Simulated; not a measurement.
LaSb (zincblende), relaxed with r2SCAN, was run under altered settings. All numbers are computed, without spin polarisation but where a row says otherwise.

```xyz
2
Lattice="0.0000 3.6370 3.6370 3.6370 0.0000 3.6370 3.6370 3.6370 0.0000" Properties=species:S:1:pos:R:3 pbc="T T T"
La    0.0000    0.0000    0.0000
Sb    1.8185    1.8185    1.8185
```

The base run's other keys:
```yaml
kpoints:
  mp_grid: { grid: [4, 4, 4] }
hamiltonian:
  xc: hse06
scf:
  occupations: { method: fixed }
  n_extra_bands: 4
```

It takes 15 iterations with 1893 plane waves at 420 eV and 8 k points, and leaves a mean stress of -0.09 GPa. The gap over this mesh is 1.837 eV. It ran on 4 threads of Arm Neoverse N1 (shared host).

Outcomes, with energy and stress as changes against the base:
```tsv
setting	outcome	ΔF (meV/atom)	Δ mean stress (GPa)	gap on the mesh (eV)	iterations	wall time
PBE hybrid, exx coeff 0.4, unscreened	converged	–	-0.1	3.256	19	26 s
PBE hybrid, exx coeff 0.05, unscreened	converged	–	+0.1	1.532	14	21 s
scf.exx.ecutfock_ratio: 1	converged	+16.5	0.0	1.837	15	20 s
PBE hybrid, exx coeff 0.3, unscreened	converged	–	0.0	2.737	19	26 s
scf.n_extra_bands: 24	converged	0.0	0.0	1.837	14	24 s
```
A dash marks a value that wasn't obtained or can't be compared. Stress is positive in compression. The base took 24 s.

- PBE hybrid, exx coeff 0.4, unscreened. That is 40 % exact exchange, at all ranges, against HSE06's 25 % screened at 0.208 1/Å. The mean stress moves by -0.1 GPa and the gap on the mesh by +1.419 eV (to 3.256). Totals of different functionals aren't comparable.
- PBE hybrid, exx coeff 0.05, unscreened. That is 5 % exact exchange, at all ranges, against HSE06's 25 % screened at 0.208 1/Å. The mean stress moves by +0.1 GPa and the gap on the mesh by -0.305 eV (to 1.532). Totals of different functionals aren't comparable.
- scf.exx.ecutfock_ratio: 1. The free energy moves by +16.5 meV an atom, the mean stress by 0.0 GPa and the gap on the mesh by 0.000 eV (to 1.837). The result is sensitive to this setting.
- PBE hybrid, exx coeff 0.3, unscreened. That is 30 % exact exchange, at all ranges, against HSE06's 25 % screened at 0.208 1/Å. The mean stress moves by 0.0 GPa and the gap on the mesh by +0.900 eV (to 2.737). Totals of different functionals aren't comparable.

Within 1 meV an atom, 0.1 GPa and 0.005 eV of the base stay: scf.n_extra_bands: 24.

No spin-orbit coupling is included; it can move band edges with weight on the heavy atoms by tenths of an eV.

The program warns that its thresholds are loose for a hybrid's stress.

The meshes of the hybrids are coarse, so their gaps aren't converged to the digits shown.
